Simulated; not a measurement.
Level of theory: DFT PBE, scalar-relativistic, plane waves, PAW. Cutoff 420 eV, Γ-centred meshes of about 0.25 Å⁻¹ or finer for metals and 0.3 Å⁻¹ for insulators (2π included), Gaussian smearing. No spin polarisation.

All energies are static (0 K, no zero-point motion).

Compare these two cells of Te4W, each relaxed at this level.

A.

```
CELL_PARAMETERS angstrom
3.18974 -7.86058 0.00000
3.18974 7.86058 0.00000
0.00000 0.00000 6.37933
ATOMIC_POSITIONS crystal
Te 0.23331 0.43481 0.83401
Te 0.76669 0.56519 0.83401
Te 0.43481 0.23331 0.16599
Te 0.56519 0.76669 0.16599
Te 0.73331 0.93481 0.66599
Te 0.93481 0.73331 0.33401
Te 0.26669 0.06519 0.66599
Te 0.06519 0.26669 0.33401
W 0.50000 0.50000 0.50000
W 0.00000 0.00000 0.00000
```

B.

```
CELL_PARAMETERS angstrom
6.22432 0.00000 0.00000
0.00000 3.56313 0.00000
-0.31692 0.00000 15.43600
ATOMIC_POSITIONS crystal
Te 0.08754 0.75000 0.13569
Te 0.91246 0.25000 0.86431
Te 0.41946 0.75000 0.90474
Te 0.58054 0.25000 0.09526
Te 0.30621 0.25000 0.39897
Te 0.67071 0.75000 0.39499
Te 0.69379 0.75000 0.60103
Te 0.32929 0.25000 0.60501
W 0.17780 0.25000 0.00750
W 0.82220 0.75000 0.99250
```

**Question.** Which is lower in energy, and by how much?

**Answer.** They are level within the accuracy (under 1 meV/atom apart). A has space group Ccce (No. 68), 32.0 Å³/atom and no gap on its mesh; B has space group P2_1/m (No. 11), 34.2 Å³/atom and no gap. Counting Te atoms around W (those within 1.25 times the shortest such distance or 1.15 times the sum of covalent radii), A has W 8 and B has W 6. A holds Te–Te pairs (shortest 2.99 Å); B holds Te–Te chains (shortest 2.89 Å). Even the lower one lies +0.09 eV/atom against the reference forms of the elements (uncorrected), so neither is stable at this level. Both come from trial cells of a structure search, whose lowest cell (P-1, 30.8 Å³/atom) lies 71 meV/atom below the lower of the two.

The k mesh leaves some 4 meV/atom of noise in the energy of each metallic cell. No dispersion correction is applied, so the spacing and binding between layers, chains or molecules are poorly described (Ccce, P2_1/m), and this can change margins and order among such cells. Spin–orbit coupling, which can matter for Te and W, is left out. The zero gap of Ccce may come from the functional, which often closes small gaps, or the cell may be a true semimetal. Cells relaxed within their symmetry can be saddle points. Some candidate types were left out of the draw beforehand, so a known form may be missing.

Cost: 3 of the runs behind this (PBE cell relaxation; inputs of 10 atoms) needed 3.5 to 8.1 min of wall time each, on 1 to 4 threads of Intel Xeon at 2.7 GHz. Launch command of the longest: `dft run input.yaml --threads 4 --pin off --max-ram 10240MiB --backend cpu --events-out ev --progress --plain --runs-dir out`. The hosts were shared, so the times are rough. The program was a development build.
